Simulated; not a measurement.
The calculation used DFT PBE, scalar-relativistic, plane waves, PAW. Settings: cutoff 420 eV, Γ-centred meshes spaced at most about 0.3 Å⁻¹, and about 0.25 Å⁻¹ or finer for metals (2π included), Gaussian smearing. No spin polarisation.

These are static total energies at zero pressure.

Two relaxed structures of CdTeS4:

A. Space group I4/mmm (No. 139), tetragonal, a = 6.011 Å, c = 7.468 Å. Cd is surrounded by 8 S at 2.83 Å; Te is surrounded by 8 S at 2.83 Å; S is surrounded by 2 Cd at 2.83 Å, 2 Te at 2.83 Å and 4 S at 3.01 Å.

B. Space group P-6m2 (No. 187), hexagonal, a = 3.977 Å, c = 11.507 Å. Cd has 6 S at 2.59 Å; Te has 6 S at 2.82 Å; S on its first site is surrounded by 1 S at 2.38 Å and 3 Cd at 2.59 Å; S on its second site has 3 Te at 2.82 Å.

**Question.** Which is lower in energy, and by how much?

**Answer.** B is lower, by 133 meV/atom. A has space group I4/mmm (No. 139), 22.5 Å³/atom and no gap on its mesh; B has space group P-6m2 (No. 187), 26.3 Å³/atom and no gap. Counting S or Te atoms around Cd (for each partner element, those within 1.25 times its shortest distance or 1.15 times the sum of covalent radii, where it is the nearest in units of that sum or under 1.3), A has Cd 8 and B has Cd 6. B holds S–S pairs (shortest 2.38 Å); in A the shortest S–S distance is 3.01 Å. Even the lower one lies +0.25 eV/atom against the reference forms of the elements (uncorrected), so neither is stable at this level. Both come from invented guesses.

Weakly bound directions are ill-defined at this level, which has no dispersion term (P-6m2), and this can change margins and order among such cells. Spin–orbit coupling, which can matter for Te, is left out. Cells relaxed within their symmetry can be saddle points.
